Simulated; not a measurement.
Calculated with an electronic-structure code: BaGd$_{2}$CoO$_{5}$, relaxation

The command:

```bash
dft run input.yaml --threads 2 --pin off --max-ram 4096MiB --backend cpu --events-out ev --progress --plain --runs-dir out
```

input.yaml:

```yaml
crystal:
  lattice:
    - [0.0, 5.8956003, 0.0]
    - [3.82404199, 0.0, 0.0]
    - [1.9120215, 2.94779965, -5.80492649]
  atoms:
    - { symbol: Gd, position: [0.2028, 0.2028, 0.5944], spin: 7.0 }
    - { symbol: Gd, position: [0.7972, 0.7972, 0.4056], spin: -7.0 }
    - { symbol: Co, position: [0.0, 0.5, 0.0], spin: 3.0 }
    - { symbol: O, position: [0.3876, 0.6469, 0.7062] }
    - { symbol: O, position: [0.9062, 0.6469, 0.7062] }
    - { symbol: O, position: [0.6124, 0.3531, 0.2938] }
    - { symbol: O, position: [0.0938, 0.3531, 0.2938] }
    - { symbol: O, position: [0.0, 0.0, 0.0] }
    - { symbol: Ba, position: [0.5, 0.0, 0.0] }
  symmetry: { detect: false, time_reversal: true }
kpoints:
  mp_grid: { grid: [5, 5, 5], shift: [0, 0, 0] }
magnetization:
  spin_polarized: true
scf:
  occupations: { method: fermi_dirac }
  lower_state_search: "off"
hamiltonian:
  pseudopotentials: { kind: paw }
  xc: pbe
basis:
  ecutwfc: 420
  fft_grid_basis: typed
relax:
  max_steps: 80
  cell: { p_target: 0.0 }
  f_tol: 0.03
output:
  forces: true
  stress: true
  eigenvalues: true
  populations: true
  elf: true
  write_potential: true
  volumetric_format: npy
  dos:
    e_range: [-12, 8]
    de: 0.05
    projected: { site_lists: { Ba: [Ba], Co: [Co], Gd: [Gd], O: [O] } }
  bader: false
checkpoint:
  read: saved_state
```

Origin of the cell: a known structure type with other elements, at an estimated volume, so it need not be a known compound.

The smearing width isn't typed, so it takes its default of 0.1 eV.

The saved state is a converged single point of the same cell, with its larger moments on Gd1 up, Gd2 down, Co3 up.

The program first moved the atoms by about 0.01 Å at random, to leave a saddle point that the symmetry would hold.

Steps («new basis» is an SCF on plane waves selected anew at the same cell):

| step | ΔF (meV/atom) | max force component (eV/Å) | P (GPa) | volume (Å³) | SCF iterations | step was |
| --- | --- | --- | --- | --- | --- | --- |
| 1 | 0.0 | 0.236 | -2.94 | 130.87 | 10 | accepted |
| 2 | -5.9 | 0.383 | 0.93 | 126.98 | 10 | accepted |
| 3 | -8.2 | 0.117 | 0.49 | 127.62 | 9 | accepted |
| 4 | -8.5 | 0.070 | 0.10 | 128.12 | 8 | accepted |
| 5 | -8.7 | 0.019 | 0.01 | 128.29 | 7 | accepted |
| 6 | -8.7 | 0.008 | 0.00 | 128.32 | 8 | accepted |
| 7 | -8.0 | 0.008 | -0.09 | 128.32 | 9 | new basis |
| 8 | -8.0 | 0.005 | 0.01 | 128.24 | 6 | accepted |
| 9 | -8.0 | 0.005 | 0.01 | 128.24 | 7 | new basis |

Before:

Space group Immm (No. 71); the run's cell has a = 5.896 Å, b = 3.824 Å, c = 6.785 Å, α = 73.63°, β = 64.25°, γ = 90.00°. Shortest distances: Co–O 1.91 Å, Gd–O 2.32 Å, O–O 2.84 Å, Ba–O 2.95 Å, Co–Gd 3.03 Å, Ba–Co 3.51 Å.

The relaxed structure.

Space group Immm (No. 71); the run's cell has a = 5.867 Å, b = 3.725 Å, c = 6.820 Å, α = 74.15°, β = 64.53°, γ = 90.00°. Shortest distances: Co–O 1.86 Å, Gd–O 2.30 Å, O–O 2.85 Å, Ba–O 2.93 Å, Co–Gd 3.03 Å, Ba–Co 3.47 Å.

```
CELL_PARAMETERS angstrom
-0.00009 5.86699 0.00015
3.72450 -0.00006 -0.00002
1.86224 2.93332 -5.86877
ATOMIC_POSITIONS crystal
Gd 0.20431 0.20328 0.59257
Gd 0.79733 0.79634 0.40653
Co 0.00069 0.49952 0.99998
O 0.39246 0.64815 0.70297
O 0.90646 0.64827 0.70261
O 0.60949 0.35144 0.29624
O 0.09541 0.35153 0.29615
O 0.00061 0.99956 0.99994
Ba 0.50091 0.99924 0.99927
```

```yaml
Free_energy_lowered_by: 8.0 meV/atom
Volume_change: -2.01 %
Final_pressure: 0.01 GPa
Relaxation_steps_listed: 9
Site_moments_at_the_end_small_spheres_which_read_low: Gd1 +6.8, Gd2 -6.8, Co3 +1.9 μB
Total_moment: 2.42 μB
```

Caveats: f shells without a U or exact exchange are poorly placed; no spin-orbit coupling, though heavy elements are present; the displaced walk ended near the symmetry of the start; the k mesh is coarse if the cell is a metal; the program displaced the start to leave a saddle point.

It ran for 920 s of wall time on 2 CPU thread(s) of a shared host, from a saved density.
